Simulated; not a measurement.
The cell below belongs to a search over invented structures; it isn't taken from experiment.

Input and command of a plane-wave DFT calculation:

```yaml
crystal:
  lattice:
    - [4.83084449, 0.0, 0.0]
    - [0.0, 4.83084449, 0.0]
    - [0.0, 0.0, 3.52578822]
  atoms:
    - { symbol: Hf, position: [0.5, 0.0, 0.33972875] }
    - { symbol: Hf, position: [0.0, 0.5, 0.66027125] }
    - { symbol: H, position: [0.5, 0.0, 0.8604679] }
    - { symbol: H, position: [0.0, 0.5, 0.1395321] }
    - { symbol: H, position: [0.0, 0.0, 0.0] }
    - { symbol: H, position: [0.5, 0.5, 0.0] }
basis:
  ecutwfc: 420
kpoints:
  mp_grid: { grid: [4, 4, 5] }
hamiltonian:
  xc: pbe
scf:
  occupations: { method: gaussian, width: 0.2 }
  lower_state_search: "off"
output:
  forces: true
  stress: true
  eigenvalues: true
relax:
  adjacent_minimum: "off"
  f_tol: 0.08
  max_steps: 16
  cell: { stress_tol: 0.8 }
```

```bash
dft run input.yaml --threads 1 --pin off --max-ram 2560MiB --backend cpu --events-out ev --progress --plain --runs-dir out
```

Processor: Intel(R) Xeon(R) Platinum 8259CL CPU @ 2.50GHz (Skylake/Cascade Lake), 1 thread, on a host shared with other jobs.

How long does it run, and how much memory does it take?

About 78 s, peak memory 0.43 GiB. It solves 34 bands at 18 k points (after reduction by symmetry) with about 1009 plane waves (on the last cell), in 121 SCF iterations over 17 ionic steps, the closing evaluation included.
